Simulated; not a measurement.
The elements of this relaxed trial crystal are hidden behind letters.

```
lattice vectors (Å)
   2.6098   -4.1195    0.0000
   2.6098    4.1195    0.0000
   0.0000    0.0000    4.9501
fractional positions
X 0.5000 0.5000 0.5000
Z 0.0000 0.0000 0.0000
Q 0.6760 0.3240 0.0000
Q 0.3240 0.6760 0.0000
Q 0.0000 0.0000 0.5000
```

Theory: DFT PBE, scalar-relativistic, plane waves, PAW. The final run on the 5-atom cell used 420 eV, a Γ-centred 8×8×8 mesh, 0.10 eV smearing and no spin polarisation.

| Quantity | Value |
| --- | --- |
| Space group | Cmmm (No. 65) |
| Conventional cell | a = 5.220 Å, b = 8.239 Å, c = 4.950 Å |
| Volume per atom | 21.29 Å³ |
| Density | 6.92 g/cm³ |
| Energy over the elements | −0.09 eV/atom |
| Gap on the 8×8×8 mesh of the 5-atom cell | 0 eV (a metal) |

Energies are uncorrected and count from the elements' standard states at the same level.

Task: X is an s-block element of period 3, Z is a d-block element of period 6 and Q is a p-block element of period 4. Which elements are they?

Result: X = Na, Z = W, Q = Se, so the formula is NaWSe3. Density times volume gives a mean mass of 6.92 × 21.29/1.6605 = 88.7 u per atom, and this set has 88.7 u. Na is surrounded by 2 Se at 2.61 Å, 4 Se at 2.87 Å and 4 W at 3.60 Å; around W lie 2 Se at 2.48 Å, 2 Se at 2.67 Å, 4 Se at 2.99 Å and 4 Na at 3.60 Å; Se on a site of symmetry m2m has 1 W at 2.67 Å, 2 Na at 2.87 Å, 3 Se at 2.88–2.90 Å and 2 W at 2.99 Å; 1 more site not described. Other sets within the hints have nearly the same mass, so mass alone doesn't settle it; this one was computed.

These runs have no spin–orbit coupling, which can matter for W. An odd number of electrons in the primitive cell allows no gap without spin; a larger cell or a magnetic state could open one. The cell is a metal run without spin; a magnetic state may lie lower. Symmetry constrained the relaxation, so the result can be a saddle point. Another cell of NaWSe3 relaxed alike, in P4mm, lies 137 meV/atom lower, so this cell isn't the stable form at this level.

Wall-clock times with 5 atoms in the input, where recorded: PBE single point, 24 s; PBE cell relaxation (3 runs), 2.5 to 8.8 min each. They ran on one thread of Arm Neoverse V1. Launch command: `dft run input.yaml --threads 1 --pin off --max-ram 2560MiB --backend cpu --events-out ev --progress --plain --runs-dir out`. The times give a sense of scale, and aren't a controlled comparison. The hosts were shared, so the times are rough. The program was a development build.
